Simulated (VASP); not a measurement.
Input of a VASP 6.6.1 run:

Contents of POSCAR:

```
MoS2
1.0
    3.1724512775      0.0000000000      0.0000000000
   -1.5862256388      2.7474233986      0.0000000000
    0.0000000000      0.0000000000     30.3619365903
S Mo
2 1
Direct
    0.6666666667      0.3333333333      0.6427622658
    0.6666666667      0.3333333333      0.7491944151
    0.3333333333      0.6666666667      0.6986457502
```

INCAR.step1

```
  ALGO = Normal
  DIPOL = 0.5 0.5 0.697
  EDIFF = 1E-4
  ENCUT = 520
  GGA = PE
  IDIPOL = 3
  ISMEAR = 0
  LASPH = True
  LCHARG = False
  LDIPOL = True
  LREAL = False
  LWAVE = True
  NBANDS = 20
  NELM = 100
  PREC = Accurate
  SIGMA = 0.04
```

INCAR.step2

```
  ALGO = Normal
  BPARAM = 11.95
  CPARAM = 0.0093
  DIPOL = 0.5 0.5 0.697
  EDIFF = 1E-6
  ENCUT = 520
  IDIPOL = 3
  ISIF = 2
  ISMEAR = 0
  ISTART = 1
  IVDW_NL = 2
  LASPH = True
  LCHARG = False
  LDIPOL = True
  LMIXTAU = True
  LREAL = False
  LUSE_VDW = True
  LWAVE = False
  METAGGA = R2SCAN
  NBANDS = 20
  NELM = 100
  PREC = Accurate
  SIGMA = 0.04
```

File KPOINTS:

```
k-points
0
Gamma
  15 15 1
```

Potentials or basis: VASP PAW PBE potentials, release 64 (S, Mo_sv).

Launch:

```bash
$ cat potpaw_PBE.64/S/POTCAR potpaw_PBE.64/Mo_sv/POTCAR > POTCAR
$ cp INCAR.step1 INCAR
$ mpirun -np 1 vasp_std > vasp.out
$ cp INCAR.step2 INCAR
$ mpirun -np 1 vasp_std > vasp.out
```

(1) Estimate the band gap on the k mesh.

(2) Estimate the largest force.

Answers

(1) 1.86 eV, indirect (least direct gap 1.91 eV).

(2) 2.211 eV/Å.

Caveat: the PAW data sets were made with another functional, which shifts forces and pressure a little.

Cost: the VASP run behind this (3 atoms in its input) took 13 min (wall time) on one MPI rank of Intel Xeon Platinum 8488C (Sapphire Rapids). The host was shared with other jobs, which can slow a run.
